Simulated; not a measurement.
# LuPt3 (AuCu3 type): zero-pressure volume and bulk modulus with r²SCAN + D3(BJ)-ATM

Aim: take the cell of LuPt3 (AuCu3 type) to zero pressure with r²SCAN + D3(BJ)-ATM, then fit an equation of state.

Method: DFT r²SCAN + D3(BJ)-ATM, scalar-relativistic, plane waves, PAW.

### 1 Starting point

It takes space group Pm-3m (No. 221, cubic). The conventional cell has a = 4.027 Å, b = 4.027 Å, c = 4.027 Å, α = 90.00°, β = 90.00°, γ = 90.00°. Lu (site symmetry m-3m) is surrounded by 12 Pt at 2.85 Å. Around Pt (site symmetry 4/mmm) lie 4 Lu at 2.85 Å and 8 Pt at 2.85 Å.

Structure file:

```
CELL_PARAMETERS angstrom
4.02700 0.00000 0.00000
0.00000 4.02700 0.00000
0.00000 0.00000 4.02700
ATOMIC_POSITIONS crystal
Lu 0.00000 0.00000 0.00000
Pt 0.00000 0.50000 0.50000
Pt 0.50000 0.50000 0.00000
Pt 0.50000 0.00000 0.50000
```

An earlier run on this cell at PBE gave 8.78 GPa at 16.326 Å³/atom (8×8×8 mesh), metallic. The cell is compressed at this level.

### 2 At the given cell

Input file input.yaml:

```yaml
crystal:
  lattice:
    - [4.0270006643, 0.0, 0.0]
    - [0.0, 4.0270006643, 0.0]
    - [0.0, 0.0, 4.0270006643]
  atoms:
    - { symbol: Lu, position: [0.0, 0.0, 0.0] }
    - { symbol: Pt, position: [0.0, 0.5, 0.5] }
    - { symbol: Pt, position: [0.5, 0.5, 0.0] }
    - { symbol: Pt, position: [0.5, 0.0, 0.5] }
basis:
  ecutwfc: 500
  ecutrho_ratio: 4
kpoints:
  mp_grid: { grid: [8, 8, 8] }
hamiltonian:
  xc: r2scan
  dispersion: d3bjatm
scf:
  occupations: { method: gaussian, width: 0.05 }
output:
  forces: true
  stress: true
  eigenvalues: true
```

The run is started by

```bash
> dft run input.yaml --threads 4 --pin off --max-ram 6144MiB --backend cpu --events-out ev --progress --plain --runs-dir out
```

Output, shortened:

```text
Warning: RAYON_NUM_THREADS=4 ignored (pool sized by the plan → 4); use --threads N
[...]
Pseudopotentials: kind: paw
Pseudopotential: Lu, paw, valence charge 25, recommended cutoff 500 eV (meta_gga), Lu.paw
Pseudopotential: Pt, paw, valence charge 18, recommended cutoff 500 eV (meta_gga), Pt.paw
Functional definition: r2SCAN
[...]
Crystal: 4 atoms, lattice volume = 65.305 Å³
Basis set: ecut = 500 eV, 1647 PW (Γ), exchange–correlation on 120×120×120 points (64 copies of the dense FFT grid, shifted against one another)
Bands: 48, of which v1, the nominal top of the filled ones, is band 40 counted from 1 (39 counted from 0)
Symmetry: 48 space group operations
Space group: Pm-3m (ITA 221), of the structure as read, at distance tolerance 4.0e-5 Å
k-points: 35 of 512
[...]
SCF iter   1: F=—  HF=-52359.464786 eV  |F-HF|=—  |Δ(HF+E_count)|=         —  Δρ=1.67e-2  dr2=2.03e-1  dr2_τ=7.14e-2  ethr=1.77e-3  ⟨swp⟩=6.4  Hψ=7501  notcnv=0  defer=1
[...]
SCF iter   8: F=-52359.477273 eV  HF=-52359.477273 eV  |F-HF|=3.92e-8  |Δ(HF+E_count)|=   1.32e-7  Δρ=9.75e-6  dr2=5.47e-8  dr2_τ=1.68e-9  ethr=1.27e-10  ⟨swp⟩=11.5  Hψ=11552  notcnv=0
[...]
SCF converged after 8 iterations
Free energy (F): -52359.477273 eV
[...]
E sigma→0 (E₀):  -52359.475031 eV
Entropy (-TS):   -0.004484 eV (-1.121 meV/atom)
Fermi energy:    21.962647 eV
[...]
--- Forces (eV/Å), atoms counted from 1 ---
  atom   1  Lu    -0.00000000    -0.00000000    -0.00000000
  atom   2  Pt     0.00000000    -0.00000000     0.00000000
  atom   3  Pt     0.00000000     0.00000000    -0.00000000
  atom   4  Pt     0.00000000    -0.00000000     0.00000000
[...]
--- Stress (GPa, compression-positive) ---
        2.750053       0.000000       0.000000
        0.000000       2.750053       0.000000
        0.000000       0.000000       2.750053
  P = ⅓ Tr σ = 2.7501 GPa (27.501 kbar)
--- Band table (eV; the first three rows and the last of 35) ---
[...]
```

It took 2 s on 4 threads of Intel Xeon 6975P-C (Granite Rapids), shared host; peak memory 0.64 GiB.

Result: volume 16.326 Å³/atom, pressure 2.75 GPa, no gap.

### 3 Stepping to 16.626 Å³/atom

input.yaml: that of step 2 with these lines changed.

```diff
@@ -2,5 +2,5 @@
   lattice:
-    - [4.0270006643, 0.0, 0.0]
-    - [0.0, 4.0270006643, 0.0]
-    - [0.0, 0.0, 4.0270006643]
+    - [4.0514617015, 0.0, 0.0]
+    - [0.0, 4.0514617015, 0.0]
+    - [0.0, 0.0, 4.0514617015]
   atoms:
```

The run is started by

```bash
> dft run input.yaml --threads 4 --pin off --max-ram 6144MiB --backend cpu --events-out ev --progress --plain --runs-dir out
```

Output, shortened:

```text
Warning: RAYON_NUM_THREADS=4 ignored (pool sized by the plan → 4); use --threads N
[...]
Pseudopotentials: kind: paw
Pseudopotential: Lu, paw, valence charge 25, recommended cutoff 500 eV (meta_gga), Lu.paw
Pseudopotential: Pt, paw, valence charge 18, recommended cutoff 500 eV (meta_gga), Pt.paw
Functional definition: r2SCAN
[...]
Crystal: 4 atoms, lattice volume = 66.502 Å³
Basis set: ecut = 500 eV, 1743 PW (Γ), exchange–correlation on 120×120×120 points (64 copies of the dense FFT grid, shifted against one another)
Bands: 48, of which v1, the nominal top of the filled ones, is band 40 counted from 1 (39 counted from 0)
Symmetry: 48 space group operations
Space group: Pm-3m (ITA 221), of the structure as read, at distance tolerance 4.1e-5 Å
k-points: 35 of 512
[...]
SCF iter   1: F=—  HF=-52359.477915 eV  |F-HF|=—  |Δ(HF+E_count)|=         —  Δρ=1.67e-2  dr2=2.11e-1  dr2_τ=6.64e-2  ethr=1.77e-3  ⟨swp⟩=6.2  Hψ=7453  notcnv=0
[...]
SCF iter   8: F=-52359.483228 eV  HF=-52359.483228 eV  |F-HF|=4.66e-8  |Δ(HF+E_count)|=   7.82e-8  Δρ=9.25e-6  dr2=8.23e-8  dr2_τ=1.22e-8  ethr=1.27e-10  ⟨swp⟩=11.6  Hψ=10285  notcnv=0
[...]
SCF converged after 8 iterations
Free energy (F): -52359.483228 eV
[...]
E sigma→0 (E₀):  -52359.481139 eV
Entropy (-TS):   -0.004179 eV (-1.045 meV/atom)
Fermi energy:    21.472444 eV
[...]
--- Forces (eV/Å), atoms counted from 1 ---
  atom   1  Lu    -0.00000000     0.00000000    -0.00000000
  atom   2  Pt     0.00000000     0.00000000     0.00000000
  atom   3  Pt     0.00000000     0.00000000     0.00000000
  atom   4  Pt     0.00000000    -0.00000000    -0.00000000
[...]
--- Stress (GPa, compression-positive) ---
       -1.082155       0.000000       0.000000
       -0.000000      -1.082155       0.000000
        0.000000       0.000000      -1.082155
  P = ⅓ Tr σ = -1.0822 GPa (-10.822 kbar)
--- Band table (eV; the first three rows and the last of 35) ---
[...]
```

Run time: 2 s. Hardware: 4 threads of Intel Xeon 6975P-C (Granite Rapids), shared host; peak memory 0.64 GiB.

In short: volume 16.626 Å³/atom, pressure -1.08 GPa, metallic.

### 4 Stepping to 16.538 Å³/atom

input.yaml: that of step 3 with these lines changed.

```diff
@@ -2,5 +2,5 @@
   lattice:
-    - [4.0514617015, 0.0, 0.0]
-    - [0.0, 4.0514617015, 0.0]
-    - [0.0, 0.0, 4.0514617015]
+    - [4.0443340114, 0.0, 0.0]
+    - [0.0, 4.0443340114, 0.0]
+    - [0.0, 0.0, 4.0443340114]
   atoms:
```

The run is started by

```bash
> dft run input.yaml --threads 4 --pin off --max-ram 6144MiB --backend cpu --events-out ev --progress --plain --runs-dir out
```

Output, shortened:

```text
Warning: RAYON_NUM_THREADS=4 ignored (pool sized by the plan → 4); use --threads N
[...]
Pseudopotentials: kind: paw
Pseudopotential: Lu, paw, valence charge 25, recommended cutoff 500 eV (meta_gga), Lu.paw
Pseudopotential: Pt, paw, valence charge 18, recommended cutoff 500 eV (meta_gga), Pt.paw
Functional definition: r2SCAN
[...]
Crystal: 4 atoms, lattice volume = 66.152 Å³
Basis set: ecut = 500 eV, 1743 PW (Γ), exchange–correlation on 120×120×120 points (64 copies of the dense FFT grid, shifted against one another)
Bands: 48, of which v1, the nominal top of the filled ones, is band 40 counted from 1 (39 counted from 0)
Symmetry: 48 space group operations
Space group: Pm-3m (ITA 221), of the structure as read, at distance tolerance 4.0e-5 Å
k-points: 35 of 512
[...]
SCF iter   1: F=—  HF=-52359.476820 eV  |F-HF|=—  |Δ(HF+E_count)|=         —  Δρ=1.67e-2  dr2=2.09e-1  dr2_τ=6.79e-2  ethr=1.77e-3  ⟨swp⟩=6.3  Hψ=7474  notcnv=0  defer=1
[...]
SCF iter   9: F=-52359.484406 eV  HF=-52359.484406 eV  |F-HF|=3.41e-8  |Δ(HF+E_count)|=   3.98e-8  Δρ=7.52e-6  dr2=4.84e-8  dr2_τ=6.74e-9  ethr=1.27e-10  ⟨swp⟩=12.5  Hψ=10045  notcnv=0
[...]
SCF converged after 9 iterations
Free energy (F): -52359.484406 eV
[...]
E sigma→0 (E₀):  -52359.482282 eV
Entropy (-TS):   -0.004249 eV (-1.062 meV/atom)
Fermi energy:    21.614137 eV
[...]
--- Forces (eV/Å), atoms counted from 1 ---
  atom   1  Lu    -0.00000000    -0.00000000     0.00000000
  atom   2  Pt     0.00000000    -0.00000000     0.00000000
  atom   3  Pt     0.00000000    -0.00000000     0.00000000
  atom   4  Pt     0.00000000    -0.00000000    -0.00000000
[...]
--- Stress (GPa, compression-positive) ---
       -0.003242       0.000000       0.000000
        0.000000      -0.003242       0.000000
        0.000000       0.000000      -0.003242
  P = ⅓ Tr σ = -0.0032 GPa (-0.032 kbar)
--- Band table (eV; the first three rows and the last of 35) ---
[...]
```

It took 2.1 s on 4 threads of Intel Xeon 6975P-C (Granite Rapids), shared host; peak memory 0.64 GiB.

In short: volume 16.538 Å³/atom, pressure 0.00 GPa, metallic.

### 5 Volume × 0.98 of the new zero

input.yaml: that of step 4 with these lines changed.

```diff
@@ -2,5 +2,5 @@
   lattice:
-    - [4.0443340114, 0.0, 0.0]
-    - [0.0, 4.0443340114, 0.0]
-    - [0.0, 0.0, 4.0443340114]
+    - [4.0171900123, 0.0, 0.0]
+    - [0.0, 4.0171900123, 0.0]
+    - [0.0, 0.0, 4.0171900123]
   atoms:
```

The run is started by

```bash
> dft run input.yaml --threads 4 --pin off --max-ram 6144MiB --backend cpu --events-out ev --progress --plain --runs-dir out
```

Output, shortened:

```text
Warning: RAYON_NUM_THREADS=4 ignored (pool sized by the plan → 4); use --threads N
[...]
Pseudopotentials: kind: paw
Pseudopotential: Lu, paw, valence charge 25, recommended cutoff 500 eV (meta_gga), Lu.paw
Pseudopotential: Pt, paw, valence charge 18, recommended cutoff 500 eV (meta_gga), Pt.paw
Functional definition: r2SCAN
[...]
Crystal: 4 atoms, lattice volume = 64.829 Å³
Basis set: ecut = 500 eV, 1647 PW (Γ), exchange–correlation on 120×120×120 points (64 copies of the dense FFT grid, shifted against one another)
Bands: 48, of which v1, the nominal top of the filled ones, is band 40 counted from 1 (39 counted from 0)
Symmetry: 48 space group operations
Space group: Pm-3m (ITA 221), of the structure as read, at distance tolerance 4.0e-5 Å
k-points: 35 of 512
[...]
SCF iter   1: F=—  HF=-52359.451380 eV  |F-HF|=—  |Δ(HF+E_count)|=         —  Δρ=1.67e-2  dr2=2.00e-1  dr2_τ=7.37e-2  ethr=1.77e-3  ⟨swp⟩=6.4  Hψ=7502  notcnv=0  defer=1
[...]
SCF iter   9: F=-52359.466655 eV  HF=-52359.466655 eV  |F-HF|=2.33e-9  |Δ(HF+E_count)|=   1.19e-8  Δρ=2.93e-6  dr2=8.39e-9  dr2_τ=1.14e-9  ethr=1.27e-10  ⟨swp⟩=12.3  Hψ=9818  notcnv=0
[...]
SCF converged after 9 iterations
Free energy (F): -52359.466655 eV
[...]
E sigma→0 (E₀):  -52359.464334 eV
Entropy (-TS):   -0.004641 eV (-1.160 meV/atom)
Fermi energy:    22.162226 eV
[...]
--- Forces (eV/Å), atoms counted from 1 ---
  atom   1  Lu    -0.00000000     0.00000000     0.00000000
  atom   2  Pt     0.00000000     0.00000000    -0.00000000
  atom   3  Pt     0.00000000    -0.00000000     0.00000000
  atom   4  Pt     0.00000000    -0.00000000    -0.00000000
[...]
--- Stress (GPa, compression-positive) ---
        4.391719       0.000000       0.000000
       -0.000000       4.391719       0.000000
        0.000000       0.000000       4.391719
  P = ⅓ Tr σ = 4.3917 GPa (43.917 kbar)
--- Band table (eV; the first three rows and the last of 35) ---
[...]
```

Run time: 2 s. Hardware: 4 threads of Intel Xeon 6975P-C (Granite Rapids), shared host; peak memory 0.64 GiB.

In short: volume 16.207 Å³/atom, pressure 4.39 GPa, no gap.

### 6 Volume × 1.02 of the new zero

input.yaml: that of step 5 with these lines changed.

```diff
@@ -2,5 +2,5 @@
   lattice:
-    - [4.0171900123, 0.0, 0.0]
-    - [0.0, 4.0171900123, 0.0]
-    - [0.0, 0.0, 4.0171900123]
+    - [4.0711184609, 0.0, 0.0]
+    - [0.0, 4.0711184609, 0.0]
+    - [0.0, 0.0, 4.0711184609]
   atoms:
```

The run is started by

```bash
> dft run input.yaml --threads 4 --pin off --max-ram 6144MiB --backend cpu --events-out ev --progress --plain --runs-dir out
```

Output, shortened:

```text
Warning: RAYON_NUM_THREADS=4 ignored (pool sized by the plan → 4); use --threads N
[...]
Pseudopotentials: kind: paw
Pseudopotential: Lu, paw, valence charge 25, recommended cutoff 500 eV (meta_gga), Lu.paw
Pseudopotential: Pt, paw, valence charge 18, recommended cutoff 500 eV (meta_gga), Pt.paw
Functional definition: r2SCAN
[...]
Crystal: 4 atoms, lattice volume = 67.475 Å³
Basis set: ecut = 500 eV, 1743 PW (Γ), exchange–correlation on 120×120×120 points (64 copies of the dense FFT grid, shifted against one another)
Bands: 48, of which v1, the nominal top of the filled ones, is band 40 counted from 1 (39 counted from 0)
Symmetry: 48 space group operations
Space group: Pm-3m (ITA 221), of the structure as read, at distance tolerance 4.1e-5 Å
k-points: 35 of 512
[...]
SCF iter   1: F=—  HF=-52359.467309 eV  |F-HF|=—  |Δ(HF+E_count)|=         —  Δρ=1.67e-2  dr2=2.16e-1  dr2_τ=6.28e-2  ethr=1.77e-3  ⟨swp⟩=6.3  Hψ=7475  notcnv=0
[...]
SCF iter   8: F=-52359.467968 eV  HF=-52359.467968 eV  |F-HF|=2.08e-8  |Δ(HF+E_count)|=   1.23e-7  Δρ=1.24e-5  dr2=8.70e-8  dr2_τ=3.17e-9  ethr=1.27e-10  ⟨swp⟩=11.6  Hψ=11661  notcnv=0
[...]
SCF converged after 8 iterations
Free energy (F): -52359.467968 eV
[...]
E sigma→0 (E₀):  -52359.465933 eV
Entropy (-TS):   -0.004071 eV (-1.018 meV/atom)
Fermi energy:    21.086747 eV
[...]
--- Forces (eV/Å), atoms counted from 1 ---
  atom   1  Lu     0.00000000    -0.00000000     0.00000000
  atom   2  Pt     0.00000000    -0.00000000    -0.00000000
  atom   3  Pt    -0.00000000    -0.00000000     0.00000000
  atom   4  Pt     0.00000000    -0.00000000    -0.00000000
[...]
--- Stress (GPa, compression-positive) ---
       -3.902583      -0.000000       0.000000
        0.000000      -3.902583       0.000000
        0.000000       0.000000      -3.902583
  P = ⅓ Tr σ = -3.9026 GPa (-39.026 kbar)
--- Band table (eV; the first three rows and the last of 35) ---
[...]
```

Wall time 2 s (4 threads of Intel Xeon 6975P-C (Granite Rapids), shared host); peak memory 0.63 GiB.

This gives: volume 16.869 Å³/atom, pressure -3.90 GPa, a metal on this mesh.

### 7 Volume × 0.96 of the new zero

input.yaml: that of step 6 with these lines changed.

```diff
@@ -2,5 +2,5 @@
   lattice:
-    - [4.0711184609, 0.0, 0.0]
-    - [0.0, 4.0711184609, 0.0]
-    - [0.0, 0.0, 4.0711184609]
+    - [3.9896741486, 0.0, 0.0]
+    - [0.0, 3.9896741486, 0.0]
+    - [0.0, 0.0, 3.9896741486]
   atoms:
```

The run is started by

```bash
> dft run input.yaml --threads 4 --pin off --max-ram 6144MiB --backend cpu --events-out ev --progress --plain --runs-dir out
```

Output, shortened:

```text
Warning: RAYON_NUM_THREADS=4 ignored (pool sized by the plan → 4); use --threads N
[...]
Pseudopotentials: kind: paw
Pseudopotential: Lu, paw, valence charge 25, recommended cutoff 500 eV (meta_gga), Lu.paw
Pseudopotential: Pt, paw, valence charge 18, recommended cutoff 500 eV (meta_gga), Pt.paw
Functional definition: r2SCAN
[...]
Crystal: 4 atoms, lattice volume = 63.506 Å³
Basis set: ecut = 500 eV, 1575 PW (Γ), exchange–correlation on 120×120×120 points (64 copies of the dense FFT grid, shifted against one another)
Bands: 48, of which v1, the nominal top of the filled ones, is band 40 counted from 1 (39 counted from 0)
Symmetry: 48 space group operations
Space group: Pm-3m (ITA 221), of the structure as read, at distance tolerance 4.0e-5 Å
k-points: 35 of 512
[...]
SCF iter   1: F=—  HF=-52359.386643 eV  |F-HF|=—  |Δ(HF+E_count)|=         —  Δρ=1.67e-2  dr2=1.91e-1  dr2_τ=8.03e-2  ethr=1.77e-3  ⟨swp⟩=6.9  Hψ=7567  notcnv=0  defer=1
[...]
SCF iter   9: F=-52359.410404 eV  HF=-52359.410404 eV  |F-HF|=2.68e-8  |Δ(HF+E_count)|=   2.99e-8  Δρ=7.46e-6  dr2=4.23e-8  dr2_τ=6.32e-9  ethr=1.27e-10  ⟨swp⟩=12.5  Hψ=10257  notcnv=0
[...]
SCF converged after 9 iterations
Free energy (F): -52359.410404 eV
[...]
E sigma→0 (E₀):  -52359.407834 eV
Entropy (-TS):   -0.005140 eV (-1.285 meV/atom)
Fermi energy:    22.731920 eV
[...]
--- Forces (eV/Å), atoms counted from 1 ---
  atom   1  Lu    -0.00000000     0.00000000    -0.00000000
  atom   2  Pt     0.00000000    -0.00000000    -0.00000000
  atom   3  Pt     0.00000000    -0.00000000     0.00000000
  atom   4  Pt     0.00000000    -0.00000000     0.00000000
[...]
--- Stress (GPa, compression-positive) ---
        9.332316      -0.000000      -0.000000
        0.000000       9.332316       0.000000
        0.000000       0.000000       9.332316
  P = ⅓ Tr σ = 9.3323 GPa (93.323 kbar)
--- Band table (eV; the first three rows and the last of 35) ---
[...]
```

It took 2 s on 4 threads of Intel Xeon 6975P-C (Granite Rapids), shared host; peak memory 0.62 GiB.

Read off: volume 15.876 Å³/atom, pressure 9.33 GPa, a metal on this mesh.

### 8 Volume × 1.04 of the new zero

input.yaml: that of step 7 with these lines changed.

```diff
@@ -2,5 +2,5 @@
   lattice:
-    - [3.9896741486, 0.0, 0.0]
-    - [0.0, 3.9896741486, 0.0]
-    - [0.0, 0.0, 3.9896741486]
+    - [4.0975550358, 0.0, 0.0]
+    - [0.0, 4.0975550358, 0.0]
+    - [0.0, 0.0, 4.0975550358]
   atoms:
```

The run is started by

```bash
> dft run input.yaml --threads 4 --pin off --max-ram 6144MiB --backend cpu --events-out ev --progress --plain --runs-dir out
```

Output, shortened:

```text
Warning: RAYON_NUM_THREADS=4 ignored (pool sized by the plan → 4); use --threads N
[...]
Pseudopotentials: kind: paw
Pseudopotential: Lu, paw, valence charge 25, recommended cutoff 500 eV (meta_gga), Lu.paw
Pseudopotential: Pt, paw, valence charge 18, recommended cutoff 500 eV (meta_gga), Pt.paw
Functional definition: r2SCAN
[...]
Crystal: 4 atoms, lattice volume = 68.798 Å³
Basis set: ecut = 500 eV, 1743 PW (Γ), exchange–correlation on 120×120×120 points (64 copies of the dense FFT grid, shifted against one another)
Bands: 48, of which v1, the nominal top of the filled ones, is band 40 counted from 1 (39 counted from 0)
Symmetry: 48 space group operations
Space group: Pm-3m (ITA 221), of the structure as read, at distance tolerance 4.1e-5 Å
k-points: 35 of 512
[...]
SCF iter   1: F=—  HF=-52359.426254 eV  |F-HF|=—  |Δ(HF+E_count)|=         —  Δρ=1.67e-2  dr2=2.24e-1  dr2_τ=5.81e-2  ethr=1.77e-3  ⟨swp⟩=6.1  Hψ=7445  notcnv=0
[...]
SCF iter   8: F=-52359.421208 eV  HF=-52359.421208 eV  |F-HF|=1.78e-8  |Δ(HF+E_count)|=   2.52e-8  Δρ=6.60e-6  dr2=4.45e-8  dr2_τ=7.85e-9  ethr=1.27e-10  ⟨swp⟩=11.8  Hψ=10343  notcnv=0
[...]
SCF converged after 8 iterations
Free energy (F): -52359.421208 eV
[...]
E sigma→0 (E₀):  -52359.419206 eV
Entropy (-TS):   -0.004005 eV (-1.001 meV/atom)
Fermi energy:    20.578096 eV
[...]
--- Forces (eV/Å), atoms counted from 1 ---
  atom   1  Lu    -0.00000000    -0.00000000    -0.00000000
  atom   2  Pt     0.00000000     0.00000000     0.00000000
  atom   3  Pt     0.00000000     0.00000000    -0.00000000
  atom   4  Pt    -0.00000000    -0.00000000    -0.00000000
[...]
--- Stress (GPa, compression-positive) ---
       -7.361213       0.000000      -0.000000
       -0.000000      -7.361213       0.000000
        0.000000       0.000000      -7.361213
  P = ⅓ Tr σ = -7.3612 GPa (-73.612 kbar)
--- Band table (eV; the first three rows and the last of 35) ---
[...]
```

Run time: 2 s. Hardware: 4 threads of Intel Xeon 6975P-C (Granite Rapids), shared host; peak memory 0.65 GiB.

Result: volume 17.199 Å³/atom, pressure -7.36 GPa, a metal on this mesh.

### 9 Energy and pressure against volume

Energies have the smearing extrapolated to zero and count from the lowest point.

| volume (Å³/atom) | energy (meV/atom) | pressure (GPa) |
| --- | --- | --- |
| 15.876 | 18.61 | 9.33 |
| 16.207 | 4.49 | 4.39 |
| 16.538 | 0.00 | 0.00 |
| 16.869 | 4.09 | -3.90 |
| 17.199 | 15.77 | -7.36 |

volume (Å³/atom), energy (meV/atom) and a bar:
```
    15.88       18.6 ##############################
    16.21        4.5 #######
    16.54        0.0 
    16.87        4.1 #######
    17.20       15.8 #########################
```

### 10 Outcome

| quantity | value |
| --- | --- |
| V0 | 16.539 Å³/atom |
| B0 | 207 GPa |
| gap on the mesh | none (metal) |
| dispersion energy | -235 meV/atom |
| time in all | 14 s |

**Reading.** r²SCAN + D3(BJ)-ATM puts the minimum at 16.54 Å³/atom, +1.3 % from the cell given, which stood at 8.8 GPa under PBE, with a bulk modulus of 207 GPa. Spin–orbit coupling is left out, though the cell holds Pt; in elements this heavy it can shift levels and gaps by tenths of an eV.
